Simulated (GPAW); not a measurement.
# zigzag Co chain, bond 2.185 A: cost and accuracy of the functional

Two starts of zigzag Co chain, bond 2.185 A are run at each set of the functional. What moves?

Program: GPAW 26.7.0. Level of theory: several functionals; plane waves with GPAW's PAW setups, scalar-relativistic. Results are calculated unless marked as measured.

### Step 1. The starting structure

The cell holds 2 atoms: 2 Co. Cell: a = 12.000 Å, b = 12.000 Å, c = 2.622 Å, α = 90.0°, β = 90.0°, γ = 90.0°. model lattice. Vacuum lies along a and b. The structure's axis is c.

### Step 2. Set 1 (LDA), start ferro ++

Each set takes another functional on the same cell and mesh.

Contents of order1.py:

```python
import json
import numpy as np
from ase import Atoms
from ase.parallel import paropen, parprint
from gpaw import GPAW

atoms = Atoms(['Co', 'Co'],
    cell=[[12.0, 0.0, 0.0],
         [0.0, 12.0, 0.0],
         [0.0, 0.0, 2.622]],
    scaled_positions=[[0.42716667, 0.5, 0.0],
         [0.57283333, 0.5, 0.5]],
    pbc=True,
    magmoms=[2.0, 2.0])
atoms.calc = GPAW(mode={'name': 'pw', 'ecut': 600},
    xc='LDA',
    kpts={'size': (1, 1, 10), 'gamma': True},
    occupations={'name': 'fermi-dirac', 'width': 0.1},
    convergence={'density': 1e-05, 'energy': 1e-05},
    maxiter=200,
    symmetry={'tolerance': 1e-4},
    txt='order1.txt')
e = atoms.get_potential_energy(force_consistent=True)
res = {'free_energy': e, 'energy_sigma0': atoms.get_potential_energy(), 'fermi_energy': atoms.calc.get_fermi_level()}
res['moments'] = atoms.get_magnetic_moments().tolist()
res['total'] = atoms.get_magnetic_moment()
parprint('site moments (muB):', np.round(res['moments'], 3))
parprint(f"total moment: {res['total']:.3f} muB")
parprint(f'free energy: {e:.6f} eV')
atoms.calc.write('order1.gpw')
with paropen('results.json', 'w') as f:
    json.dump(res, f)
```

Launch:

```bash
$ OMP_NUM_THREADS=1 python3 order1.py > order1.log
```

Output:

```text
site moments (muB): [1.978 1.978]
total moment: 4.368 muB
free energy: -12.836206 eV

--- order1.txt ---
Input parameters:
  mode=PW(ecut=600),
  convergence={'density': 1e-05, 'energy': 1e-05},
  kpts=MonkhorstPack(size=(1, 1, 10), gamma=True),
  maxiter=200,
  occupations=Occupations(name='fermi-dirac', width=0.1),
  symmetry=Symmetry(tolerance=0.0001),
  xc=XC(name='LDA')

Diagonalizing LCAO Hamiltonian
Converting LCAO to pw mode
        .----------------------------.
       /|                            |
      / |                            |
     /  .----------------------------.
    /  /                            /
   /  /              Co            /
  /  /                            /
 *  /            Co              /
 | /                            /
 |/                            /
 *----------------------------*

Atoms  # Å, Bohr magnetons
|   | symbol |        x |        y |        z |    initial magnetic moments |
|---|--------|----------|----------|----------|-----------------------------|
| 0 |     Co | 5.126000 | 6.000000 | 0.000000 | ( 0.0000,  0.0000,  2.0000) |
| 1 |     Co | 6.874000 | 6.000000 | 1.311000 | ( 0.0000,  0.0000,  2.0000) |

Unit cell  # Å
| periodic |         x |         y |        z |   lengths |    angles |
|----------|-----------|-----------|----------|-----------|-----------|
|      yes | 12.000000 |  0.000000 | 0.000000 | 12.000000 | 90.000000 |
|      yes |  0.000000 | 12.000000 | 0.000000 | 12.000000 | 90.000000 |
|      yes |  0.000000 |  0.000000 | 2.622000 |  2.622000 | 90.000000 |

Number of symmetries: 4

BZ-sampling:
  Number of BZ points: 10
  Number of IBZ points: 6

  Monkhorst-Pack size: [1, 1, 10]
  Monkhorst-Pack shift: [0.0, 0.0, 0.05]

Plane wave coefficients: 12610
Cutoff: 600.0 eV

Spin-components: 2 (collinear spins)
Bands:           18
Projectors:      12
Spin-degeneracy: 1
Datatype:        complex128

Parallelization:
  kpt:    1
  domain: 1
  band:   1

Density:
  Valence electrons: 18.0
  Components: 2
  Grid points: [70 70 15]
  Charge: 0.0  # |e|

Potential:
  Grid points: [70 70 15]

[... setups left out ...]
Reference energy: -75676.533408  # eV

eigensolver:
  PPCG
  Converge bands: occupied
  niter=2

density mixing:
  MSR1-Mixer
  Pratt-step length: 0.05
  Maximum mixing coefficient: 0.75
  Old densities: 10
  SVD Regularization: 0.005
  Good broyden scale: 1.0
  Trust region scale: 1.0
  Backstep threshold: 4.0
  History deletion threshold: 6.0
  Fourier metric: weight=20.0, sigma=0.015

occupation numbers:
  Fermi-Dirac:
    width: 0.1000  # eV

poisson solver:
  ecut: 4800.0  # eV

xc functional:
  name: None

convergence criteria:
- Maximum integral of absolute [dens]ity change: 1e-05 electrons / valence electron
- Maximum [total energy] change in last 3 cyles: 1e-05 eV / valence electron
- Maximum integral of absolute [eigenst]ate change: 4e-08 eV^2 / valence electron
maximum number of iterations: 200

SCF iterations
|iter     |      energy | eigst |  dens |  magmom |
|---------|-------------|-------|-------|---------|
|iter:   1|       0s |  -15.132058 | +0.54 |       |  +4.0056|
|iter:   2|       2s |  -14.308188 | -0.86 | -0.70 |  +3.9756|
|iter:   3|       5s |  -12.794511 | -0.03 | -0.77 |  +3.8207|
|iter:   4|       8s |  -12.707273 | -0.96 | -1.03 |  +3.9527|
|iter:   5|      10s |  -12.749453 | -1.29 | -1.29 |  +4.0650|
|iter:   6|      13s |  -12.744660 | -1.96 | -1.17 |  +4.0887|
|iter:   7|      15s |  -12.730327 | -1.63 | -1.20 |  +4.2107|
|iter:   8|      18s |  -12.725512 | -2.21 | -1.65 |  +4.3092|
|iter:   9|      20s |  -12.726091 | -3.73 | -2.22 |  +4.3336|
|iter:  10|      23s |  -12.726523 | -4.21 | -2.50 |  +4.3590|
|iter:  11|      25s |  -12.726534 | -5.02 | -2.61 |  +4.3641|
|iter:  12|      28s |  -12.726568c| -5.70 | -3.38 |  +4.3663|
|iter:  13|      30s |  -12.726568c| -6.45 | -3.70 |  +4.3673|
|iter:  14|      33s |  -12.726576c| -6.98 | -4.13 |  +4.3680|
|iter:  15|      34s |  -12.726578c| -7.60c| -4.73 |  +4.3681|
|iter:  16|      36s |  -12.726578c| -7.71c| -5.10c|  +4.3681|

Converged in 16 steps
Energy contributions relative to reference atoms: (reference = -75676.533408)

Energy contributions:
  Kinetic:          26.277236
  Coulomb:         -21.530537
  Zero:             -0.188508
  External:          0.000000
  Xc:              -17.175140
  Entropy:          -0.219256
  Spinorbit:         0.000000
  ----------------------------
  Free energy:     -12.836206
  Extrapolated:    -12.726578

dipole moment: (-0.000012, -0.000010, -7.052722)  # |e|*Ang

Total magnetic moment: (0.000000, 0.000000, 4.368127)

Local magnetic moments
|        x |        y |        z |
|----------|----------|----------|
| 0.000000 | 0.000000 | 1.978123 |  # Co   0
| 0.000000 | 0.000000 | 1.978121 |  # Co   1

Fermi level: -3.504
Eigenvalues  # (at kpt = [0.000, 0.000, 0.000])
| band index |      eig [eV] | occ [0-1] |      eig [eV] | occ [0-1] |
|------------|---------------|-----------|---------------|-----------|
|          0 |        -8.613 |     1.000 |        -8.029 |     1.000 |
|        ... |               |           |               |           |
|          2 |        -6.742 |     1.000 |        -5.074 |     1.000 |
|          3 |        -6.497 |     1.000 |        -4.761 |     1.000 |
|          4 |        -6.173 |     1.000 |        -4.651 |     1.000 |
|          5 |        -5.469 |     1.000 |        -3.519 |     0.538 |
|          6 |        -5.413 |     1.000 |        -3.511 |     0.517 |
|          7 |        -5.395 |     1.000 |        -3.457 |     0.384 |
|          8 |        -5.317 |     1.000 |        -3.440 |     0.345 |
|          9 |        -4.887 |     1.000 |        -3.337 |     0.158 |
|         10 |        -4.201 |     0.999 |        -2.847 |     0.001 |
|         11 |        -4.118 |     0.998 |        -2.138 |     0.000 |
|         12 |        -2.485 |     0.000 |        -2.134 |     0.000 |
|         13 |        -1.227 |     0.000 |        -0.803 |     0.000 |
|         14 |         0.530 |     0.000 |         0.821 |     0.000 |
|         15 |         0.743 |     0.000 |         0.887 |     0.000 |
|         16 |         1.417 |     0.000 |         1.492 |     0.000 |
|         17 |         1.597 |     0.000 |         1.662 |     0.000 |

No gap
No difference between direct/indirect transitions
```

Wall time 41 s (1 MPI rank of Intel Xeon Platinum 8488C (Sapphire Rapids), shared host); peak memory 0.36 GiB.

Numbers from this step:

```
magnetization  : 4.368 μB
final state    : ferromagnetic
largest moment : 1.978 μB
```

After 16 cycles the largest moment stands at 1.98 μB.

### Step 3. Set 1 (LDA), start antiferro +-

The second start gives the energy difference between the two end states, the quantity that is followed from set to set.

order2.py is the script of step 2 with these lines changed:

```diff
@@ -13,3 +13,3 @@
     pbc=True,
-    magmoms=[2.0, 2.0])
+    magmoms=[2.0, -2.0])
 atoms.calc = GPAW(mode={'name': 'pw', 'ecut': 600},
@@ -21,3 +21,3 @@
     symmetry={'tolerance': 1e-4},
-    txt='order1.txt')
+    txt='order2.txt')
 e = atoms.get_potential_energy(force_consistent=True)
@@ -29,3 +29,3 @@
 parprint(f'free energy: {e:.6f} eV')
-atoms.calc.write('order1.gpw')
+atoms.calc.write('order2.gpw')
 with paropen('results.json', 'w') as f:
```

Launch:

```bash
$ OMP_NUM_THREADS=1 python3 order2.py > order2.log
```

Output:

```text
site moments (muB): [ 1.256 -1.256]
total moment: 0.000 muB
free energy: -12.084439 eV

--- order2.txt ---
Input parameters:
  mode=PW(ecut=600),
  convergence={'density': 1e-05, 'energy': 1e-05},
  kpts=MonkhorstPack(size=(1, 1, 10), gamma=True),
  maxiter=200,
  occupations=Occupations(name='fermi-dirac', width=0.1),
  symmetry=Symmetry(tolerance=0.0001),
  xc=XC(name='LDA')

Diagonalizing LCAO Hamiltonian
Converting LCAO to pw mode
        .----------------------------.
       /|                            |
      / |                            |
     /  .----------------------------.
    /  /                            /
   /  /              Co            /
  /  /                            /
 *  /            Co              /
 | /                            /
 |/                            /
 *----------------------------*

Atoms  # Å, Bohr magnetons
|   | symbol |        x |        y |        z |    initial magnetic moments |
|---|--------|----------|----------|----------|-----------------------------|
| 0 |     Co | 5.126000 | 6.000000 | 0.000000 | ( 0.0000,  0.0000,  2.0000) |
| 1 |     Co | 6.874000 | 6.000000 | 1.311000 | ( 0.0000,  0.0000, -2.0000) |

Number of symmetries: 4

BZ-sampling:
  Number of BZ points: 10
  Number of IBZ points: 6

  Monkhorst-Pack size: [1, 1, 10]
  Monkhorst-Pack shift: [0.0, 0.0, 0.05]

Plane wave coefficients: 12610
Cutoff: 600.0 eV

Spin-components: 2 (collinear spins)
Bands:           15
Projectors:      12
Spin-degeneracy: 1
Datatype:        complex128

Parallelization:
  kpt:    1
  domain: 1
  band:   1

Density:
  Valence electrons: 18.0
  Components: 2
[...]
|iter: 182|     348s |  -11.905949c| -7.11 | -3.96 |  +0.0031|
|iter: 183|     350s |  -11.905961c| -6.03 | -4.17 |  +0.0053|
|iter: 184|     352s |  -11.905949c| -5.89 | -2.87 |  +0.0016|
|iter: 185|     354s |  -11.905949c| -6.88 | -4.41 |  -0.0002|
|iter: 186|     356s |  -11.905949c| -7.62c| -5.50c|  +0.0004|

Converged in 186 steps
Energy contributions relative to reference atoms: (reference = -75676.533408)

Energy contributions:
  Kinetic:          25.028684
  Coulomb:         -20.243484
  Zero:             -0.192923
  External:          0.000000
  Xc:              -16.319737
  Entropy:          -0.356979
  Spinorbit:         0.000000
  ----------------------------
  Free energy:     -12.084439
  Extrapolated:    -11.905949

dipole moment: (-0.000014, -0.000010, -7.042862)  # |e|*Ang

Total magnetic moment: (0.000000, 0.000000, 0.000362)

Local magnetic moments
|        x |        y |         z |
|----------|----------|-----------|
| 0.000000 | 0.000000 |  1.255939 |  # Co   0
| 0.000000 | 0.000000 | -1.255606 |  # Co   1

Fermi level: -3.624
Eigenvalues  # (at kpt = [0.000, 0.000, 0.000])
| band index |      eig [eV] | occ [0-1] |      eig [eV] | occ [0-1] |
|------------|---------------|-----------|---------------|-----------|
|          0 |        -8.206 |     1.000 |        -8.206 |     1.000 |
|          1 |        -7.116 |     1.000 |        -7.116 |     1.000 |
|          2 |        -5.802 |     1.000 |        -5.802 |     1.000 |
|          3 |        -5.649 |     1.000 |        -5.649 |     1.000 |
|          4 |        -5.424 |     1.000 |        -5.424 |     1.000 |
[...]
|         11 |        -2.908 |     0.001 |        -2.908 |     0.001 |
|         12 |        -2.210 |     0.000 |        -2.210 |     0.000 |
|         13 |        -0.957 |     0.000 |        -0.957 |     0.000 |
|         14 |         0.775 |     0.000 |         0.775 |     0.000 |

No gap
No difference between direct/indirect transitions
```

Run time: 6 min. Hardware: 1 MPI rank; peak memory 0.37 GiB.

Read from the output:

```
magnetization  : 0 μB
final state    : antiferromagnetic
largest moment : 1.256 μB
```

This start lies +375.9 meV a seeded atom from the first; its largest moment is 1.26 μB.

### Step 4. Set 2 (PBE), start ferro ++

order1.py is the script of step 2 with these lines changed:

```diff
@@ -15,3 +15,3 @@
 atoms.calc = GPAW(mode={'name': 'pw', 'ecut': 600},
-    xc='LDA',
+    xc='PBE',
     kpts={'size': (1, 1, 10), 'gamma': True},
```

Launch:

```bash
$ OMP_NUM_THREADS=1 python3 order1.py > order1.log
```

Output:

```text
site moments (muB): [2.027 2.027]
total moment: 4.467 muB
free energy: -11.747366 eV

--- order1.txt ---
Input parameters:
  mode=PW(ecut=600),
  convergence={'density': 1e-05, 'energy': 1e-05},
  kpts=MonkhorstPack(size=(1, 1, 10), gamma=True),
  maxiter=200,
  occupations=Occupations(name='fermi-dirac', width=0.1),
  symmetry=Symmetry(tolerance=0.0001),
  xc=XC(name='PBE')

Diagonalizing LCAO Hamiltonian
[...]
|          3 |        -6.269 |     1.000 |        -4.508 |     1.000 |
|          4 |        -5.863 |     1.000 |        -4.408 |     1.000 |
[...]
|         14 |         0.646 |     0.000 |         0.841 |     0.000 |
|         15 |         0.733 |     0.000 |         1.114 |     0.000 |
|         16 |         1.379 |     0.000 |         1.549 |     0.000 |
|         17 |         1.524 |     0.000 |         1.715 |     0.000 |

No gap
No difference between direct/indirect transitions


[key lines of the parts left out:]
Free energy:     -11.747366
Converged in 21 steps
dipole moment: (-0.000010, -0.000010, -7.015555)  # |e|*Ang
Fermi level: -3.187
```

Run time: 57 s. Hardware: 1 MPI rank; peak memory 0.38 GiB.

Numbers from this step:

- magnetization: 4.467 μB
- final state: ferromagnetic
- largest moment: 2.027 μB

The largest moment moves by +0.05 μB from set 1, at 1.4 times its CPU time.

### Step 5. Set 2 (PBE), start antiferro +-

order2.py is the script of step 3 with these lines changed:

```diff
@@ -15,3 +15,3 @@
 atoms.calc = GPAW(mode={'name': 'pw', 'ecut': 600},
-    xc='LDA',
+    xc='PBE',
     kpts={'size': (1, 1, 10), 'gamma': True},
```

Launch:

```bash
$ OMP_NUM_THREADS=1 python3 order2.py > order2.log
```

Output:

```text
site moments (muB): [ 1.525 -1.525]
total moment: 0.000 muB
free energy: -10.974740 eV

--- order2.txt ---
Input parameters:
  mode=PW(ecut=600),
  convergence={'density': 1e-05, 'energy': 1e-05},
  kpts=MonkhorstPack(size=(1, 1, 10), gamma=True),
  maxiter=200,
  occupations=Occupations(name='fermi-dirac', width=0.1),
  symmetry=Symmetry(tolerance=0.0001),
  xc=XC(name='PBE')

Diagonalizing LCAO Hamiltonian
[...]
|          3 |        -5.489 |     1.000 |        -5.489 |     1.000 |
|          4 |        -5.322 |     1.000 |        -5.322 |     1.000 |
[...]
|         11 |        -2.440 |     0.001 |        -2.440 |     0.001 |
|         12 |        -2.034 |     0.000 |        -2.034 |     0.000 |
|         13 |        -0.719 |     0.000 |        -0.719 |     0.000 |
|         14 |         0.900 |     0.000 |         0.900 |     0.000 |

No gap
No difference between direct/indirect transitions


[key lines of the parts left out:]
Free energy:     -10.974740
Converged in 30 steps
dipole moment: (-0.000019, -0.000010, -7.003310)  # |e|*Ang
Fermi level: -3.178
```

Elapsed: 67 s, on 1 MPI rank; peak memory 0.37 GiB.

This step gave:

```yaml
magnetization: 0 μB
final_state: antiferromagnetic
largest_moment: 1.525 μB
```

This start lies +386.3 meV a seeded atom from the first, a change of +10.4 meV since set 1; its largest moment is 1.52 μB.

### Step 6. Set 3 (revPBE), start ferro ++

order1.py is the script of step 4 with these lines changed:

```diff
@@ -15,3 +15,3 @@
 atoms.calc = GPAW(mode={'name': 'pw', 'ecut': 600},
-    xc='PBE',
+    xc='revPBE',
     kpts={'size': (1, 1, 10), 'gamma': True},
```

Launch:

```bash
$ OMP_NUM_THREADS=1 python3 order1.py > order1.log
```

Output:

```text
site moments (muB): [2.038 2.038]
total moment: 4.499 muB
free energy: -11.338475 eV

--- order1.txt ---
Input parameters:
  mode=PW(ecut=600),
  convergence={'density': 1e-05, 'energy': 1e-05},
  kpts=MonkhorstPack(size=(1, 1, 10), gamma=True),
  maxiter=200,
  occupations=Occupations(name='fermi-dirac', width=0.1),
  symmetry=Symmetry(tolerance=0.0001),
  xc=XC(name='revPBE')

Diagonalizing LCAO Hamiltonian
[...]
|          3 |        -6.190 |     1.000 |        -4.414 |     1.000 |
|          4 |        -5.745 |     1.000 |        -4.316 |     1.000 |
[...]
|         14 |         0.669 |     0.000 |         0.797 |     0.000 |
|         15 |         0.710 |     0.000 |         1.164 |     0.000 |
|         16 |         1.308 |     0.000 |         1.503 |     0.000 |
|         17 |         1.445 |     0.000 |         1.640 |     0.000 |

No gap
No difference between direct/indirect transitions


[key lines of the parts left out:]
Free energy:     -11.338475
Converged in 22 steps
dipole moment: (-0.000003, -0.000010, -7.003903)  # |e|*Ang
Fermi level: -3.077
```

Wall time 69 s (1 MPI rank); peak memory 0.38 GiB.

This step gave:

```yaml
magnetization: 4.499 μB
final_state: ferromagnetic
largest_moment: 2.038 μB
```

The largest moment moves by +0.01 μB from set 2, at 1.2 times its CPU time.

### Step 7. Set 3 (revPBE), start antiferro +-

order2.py is the script of step 5 with these lines changed:

```diff
@@ -15,3 +15,3 @@
 atoms.calc = GPAW(mode={'name': 'pw', 'ecut': 600},
-    xc='PBE',
+    xc='revPBE',
     kpts={'size': (1, 1, 10), 'gamma': True},
```

Launch:

```bash
$ OMP_NUM_THREADS=1 python3 order2.py > order2.log
```

Output:

```text
site moments (muB): [ 1.553 -1.553]
total moment: -0.000 muB
free energy: -10.593881 eV

--- order2.txt ---
Input parameters:
  mode=PW(ecut=600),
  convergence={'density': 1e-05, 'energy': 1e-05},
  kpts=MonkhorstPack(size=(1, 1, 10), gamma=True),
  maxiter=200,
  occupations=Occupations(name='fermi-dirac', width=0.1),
  symmetry=Symmetry(tolerance=0.0001),
  xc=XC(name='revPBE')

Diagonalizing LCAO Hamiltonian
[...]
|          3 |        -5.358 |     1.000 |        -5.358 |     1.000 |
|          4 |        -5.175 |     1.000 |        -5.175 |     1.000 |
[...]
|         11 |        -2.267 |     0.001 |        -2.267 |     0.001 |
|         12 |        -1.894 |     0.000 |        -1.894 |     0.000 |
|         13 |        -0.624 |     0.000 |        -0.624 |     0.000 |
|         14 |         0.970 |     0.000 |         0.970 |     0.000 |

No gap
No difference between direct/indirect transitions


[key lines of the parts left out:]
Free energy:     -10.593881
Converged in 29 steps
dipole moment: (-0.000006, -0.000010, -6.990004)  # |e|*Ang
Fermi level: -3.002
```

Run time: 64 s. Hardware: 1 MPI rank; peak memory 0.37 GiB.

This step gave:

```
magnetization  : 0 μB
final state    : antiferromagnetic
largest moment : 1.553 μB
```

This start lies +372.3 meV a seeded atom from the first, a change of -14.0 meV since set 2; its largest moment is 1.55 μB.

### Step 8. Set 4 (RPBE), start ferro ++

order1.py is the script of step 6 with these lines changed:

```diff
@@ -15,3 +15,3 @@
 atoms.calc = GPAW(mode={'name': 'pw', 'ecut': 600},
-    xc='revPBE',
+    xc='RPBE',
     kpts={'size': (1, 1, 10), 'gamma': True},
```

Launch:

```bash
$ OMP_NUM_THREADS=1 python3 order1.py > order1.log
```

Output:

```text
site moments (muB): [2.041 2.041]
total moment: 4.497 muB
free energy: -11.259540 eV

--- order1.txt ---
Input parameters:
  mode=PW(ecut=600),
  convergence={'density': 1e-05, 'energy': 1e-05},
  kpts=MonkhorstPack(size=(1, 1, 10), gamma=True),
  maxiter=200,
  occupations=Occupations(name='fermi-dirac', width=0.1),
  symmetry=Symmetry(tolerance=0.0001),
  xc=XC(name='RPBE')

Diagonalizing LCAO Hamiltonian
[...]
|          3 |        -6.185 |     1.000 |        -4.402 |     1.000 |
|          4 |        -5.729 |     1.000 |        -4.308 |     1.000 |
[...]
|         14 |         0.667 |     0.000 |         0.817 |     0.000 |
|         15 |         0.694 |     0.000 |         1.108 |     0.000 |
|         16 |         1.324 |     0.000 |         1.540 |     0.000 |
|         17 |         1.455 |     0.000 |         1.675 |     0.000 |

No gap
No difference between direct/indirect transitions


[key lines of the parts left out:]
Free energy:     -11.259540
Converged in 22 steps
dipole moment: (0.000000, -0.000010, -6.999701)  # |e|*Ang
Fermi level: -3.064
```

The job ended after 63 s (1 MPI rank; peak memory 0.38 GiB).

This step gave:

* magnetization: 4.497 μB
* final state: ferromagnetic
* largest moment: 2.041 μB

The largest moment is that of set 3, at 0.92 times its CPU time.

(Part 1 of 2 ends here.)

[Logs and program files are shortened in this print: banners, set-up blocks, solver, clock and traceback lines can be left out without a mark of their own.]

[Logs are printed without paths, hosts, clocks, repeated set-up lines and the standing remarks that a program may print on its own settings, such as how far it seeks lower states.]

[Hosts, paths, dates, database ids (printed as entryN), source tags and the programs' standing remarks are cut or masked in the printed files.]

[Where a cell is said to come from a database of computed structures, the database is the Materials Project.]
